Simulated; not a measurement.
BaLaBr$_{4}$ in the program, relaxation

Input:

```yaml
crystal:
  lattice:
    - [-1.68750461, 0.10123555, 8.10013189]
    - [6.78958238, 0.03564994, 0.05010764]
    - [2.58719796, 6.90325388, 4.16986744]
  atoms:
    - { symbol: Ba, position: [0.375601, 0.607449, 0.25635] }
    - { symbol: Ba, position: [0.616622, 0.347711, 0.737019] }
    - { symbol: Br, position: [0.322399, 0.634835, 0.877274] }
    - { symbol: Br, position: [0.761141, 0.996382, 0.884334] }
    - { symbol: Br, position: [0.64059, 0.331862, 0.14274] }
    - { symbol: Br, position: [0.229657, 0.987286, 0.128155] }
    - { symbol: Br, position: [0.956716, 0.385298, 0.357766] }
    - { symbol: Br, position: [0.68359, 0.750324, 0.345439] }
    - { symbol: Br, position: [0.037891, 0.637748, 0.65639] }
    - { symbol: Br, position: [0.312007, 0.226343, 0.631799] }
    - { symbol: La, position: [0.980122, 0.74459, 0.007744] }
    - { symbol: La, position: [0.010214, 0.252147, 0.000997] }
kpoints:
  mp_grid: { grid: [3, 3, 3], shift: [0.5, 0.5, 0.0] }
magnetization:
  spin_polarized: false
scf:
  occupations: { method: fermi_dirac }
  lower_state_search: "off"
hamiltonian:
  pseudopotentials: { kind: paw }
  xc: r2scan
basis:
  ecutwfc: 500
  fft_grid_basis: typed
relax:
  max_steps: 80
  cell: { p_target: 20.0 }
output:
  forces: true
  stress: true
  eigenvalues: true
  populations: true
  elf: true
  write_potential: true
  volumetric_format: npy
  dos:
    e_range: [-12, 8]
    de: 0.05
    projected: { site_lists: { Ba: [Ba], Br: [Br], La: [La] } }
  bader: false
checkpoint:
  read: saved_state
```

Run with:

```bash
dft run input.yaml --threads 2 --pin off --max-ram 2560MiB --backend cpu --events-out ev --progress --plain --runs-dir out
```

Origin of the cell: a known structure type with other elements, at an estimated volume, so it need not be a known compound.

The smearing width isn't typed, so it takes its default of 0.1 eV.

The saved state is a converged single point of the same cell.

Steps («new basis» is an SCF on plane waves selected anew at the same cell):

```csv
step,ΔH (meV/atom),max force component (eV/Å),P (GPa),volume (Å³),SCF iterations,step was
1,0.0,1.877,5.74,376.39,7,accepted
2,-356.9,1.335,13.68,327.96,8,accepted
3,-503.4,0.577,20.09,298.65,9,accepted
4,-536.1,0.301,20.20,292.91,8,accepted
5,-549.3,0.133,19.95,291.08,8,accepted
6,-561.1,0.329,19.85,288.93,8,accepted
7,-571.1,0.345,19.77,287.28,8,accepted
8,-578.4,0.233,19.87,286.54,7,accepted
9,-582.4,0.209,19.89,285.87,7,accepted
10,-583.5,0.199,20.25,284.58,7,accepted
11,-585.3,0.014,20.03,285.29,6,accepted
12,-585.3,0.001,20.00,285.38,6,accepted
13,-584.4,0.001,20.00,285.38,7,new basis
```

Before:

Space group P1 (No. 1); the run's cell has a = 8.275 Å, b = 6.790 Å, c = 8.470 Å, α = 71.74°, β = 64.56°, γ = 101.34°. Shortest distances: Br–La 2.80 Å, Ba–Br 3.02 Å, La–La 3.39 Å, Br–Br 3.42 Å.

After:

Space group P-1 (No. 2); the run's cell has a = 7.716 Å, b = 6.458 Å, c = 8.383 Å, α = 67.65°, β = 58.61°, γ = 101.41°. Shortest distances: Br–La 2.82 Å, Ba–Br 3.01 Å, Br–Br 3.05 Å, La–La 3.22 Å.

```yaml
crystal:
  lattice:
    - [-1.61251, 0.71642, 7.51125]
    - [6.44716, 0.37244, 0.03649]
    - [2.79061, 6.52568, 4.46205]
  atoms:
    - { symbol: Ba, position: [0.29997, 0.53444, 0.31265] }
    - { symbol: Ba, position: [0.68780, 0.44923, 0.69168] }
    - { symbol: Br, position: [0.39961, 0.68582, 0.86635] }
    - { symbol: Br, position: [0.80512, 0.02308, 0.83873] }
    - { symbol: Br, position: [0.58814, 0.29784, 0.13799] }
    - { symbol: Br, position: [0.18264, 0.96058, 0.16560] }
    - { symbol: Br, position: [0.87404, 0.24051, 0.38613] }
    - { symbol: Br, position: [0.62677, 0.78592, 0.37010] }
    - { symbol: Br, position: [0.11372, 0.74315, 0.61821] }
    - { symbol: Br, position: [0.36099, 0.19775, 0.63424] }
    - { symbol: La, position: [0.96028, 0.71447, 0.03525] }
    - { symbol: La, position: [0.02747, 0.26919, 0.96909] }
```

```
Enthalpy lowered by     : 584.4 meV/atom
Volume change           : -24.18 %
Final pressure          : 20.00 GPa
Relaxation steps listed : 13
```

Caveats: no spin-orbit coupling, though heavy elements are present; the k mesh is coarse if the cell is a metal.

It ran for 27 min on 2 threads of Arm Neoverse N1, on a shared host, peak memory 1.8 GiB, from a saved density.
